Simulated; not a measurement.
Computed with DFT PBE, scalar-relativistic, plane waves, PAW. All cells share a 420 eV cutoff and Γ-centred k meshes spaced at most about 0.3 Å⁻¹ (about 0.25 or finer for metals, 2π included). Cells run with spin keep no moment; the others have no spin polarisation.

All energies are static (0 K, no zero-point motion).

Question: Order these relaxed structures of TiRuC4N4 by energy, lowest first, with the energy over the lowest of them.
1.

```
CELL_PARAMETERS angstrom
7.29535 0.00000 0.00000
0.00000 7.29535 0.00000
0.00000 0.00000 3.21392
ATOMIC_POSITIONS crystal
Ti 0.50000 0.50000 0.00000
Ru 0.00000 0.00000 0.00000
C 0.19160 0.80840 0.00000
C 0.80840 0.19160 0.00000
C 0.19160 0.19160 0.00000
C 0.80840 0.80840 0.00000
N 0.30648 0.69352 0.00000
N 0.69352 0.30648 0.00000
N 0.30648 0.30648 0.00000
N 0.69352 0.69352 0.00000
```

2.

```
CELL_PARAMETERS angstrom
3.02299 -5.20797 0.00000
3.02299 5.20797 0.00000
0.00000 0.00000 4.32748
ATOMIC_POSITIONS crystal
Ti 0.00000 0.00000 0.69704
Ru 0.50000 0.50000 0.77762
C 0.69303 0.30697 0.76911
C 0.71833 0.71833 0.10077
C 0.28167 0.28167 0.10077
C 0.30697 0.69303 0.76911
N 0.80592 0.19408 0.76825
N 0.77226 0.77226 0.37277
N 0.22774 0.22774 0.37277
N 0.19408 0.80592 0.76825
```

Answer: 2 (0 meV/atom), 1 (151 meV/atom). Forms: cell 2 Cmm2; cell 1 P4/mmm. Origin: cell 1, invented; cell 2, invented, then shaken at random and relaxed again.

Cells relaxed within their symmetry can be saddle points. Some structure types and database cells were kept out of the candidates from the start, so a known form may be missing.
